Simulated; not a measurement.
**What DFT gives for FeSb**

```
CELL_PARAMETERS angstrom
0.00000 2.74750 2.74750
2.74750 0.00000 2.74750
2.74750 2.74750 0.00000
ATOMIC_POSITIONS crystal
Fe 0.00000 0.00000 0.00000
Sb 0.50000 0.50000 0.50000
```

Single point with PBE, with U_eff = 1.84 eV on Fe d (all-electron-ortho-atomic projectors), collinear spin. Cutoff 420 eV, PAW datasets, 6×6×6 Γ-centred k mesh, gaussian filling (width 0.0138 eV).

Magnetic state (reached from a saved solution, and it need not be the lowest): Fe1 up.

Charges: Bader charges in e: Fe +0.32, Sb -0.32. In the mean Fe gives up most and Sb takes most.
Contacts: Fe–Sb at 2.75 Å: least valence density 0.29 e/Å³ and ELF 0.35 there. These are pseudo-fields; inside the PAW spheres they differ from the all-electron ones.
Stress: The pressure is 0.4 GPa (compression positive), so with the atoms held at these fractions the cell is close to zero pressure. The principal stresses -2.0, 1.7, 1.7 GPa differ, so its shape would change too.
Electronic structure: It is a metal, with about 0.94 states/eV a cell as the mean within 0.25 eV of the Fermi level, mostly Sb p (46 %) and Fe d (41 %).
Moments: Fe1 +2.97 μB of spin moment in Bader basins; net size 2.81 μB a cell.

Origin: a known structure type with other elements, at an estimated volume, so it need not be a known compound. Caveats: the k mesh is coarse if the cell is a metal.

Timing: the run behind this (2 atoms in its input) took 36 s of wall time on one thread (processor not recorded). The program was a development build.
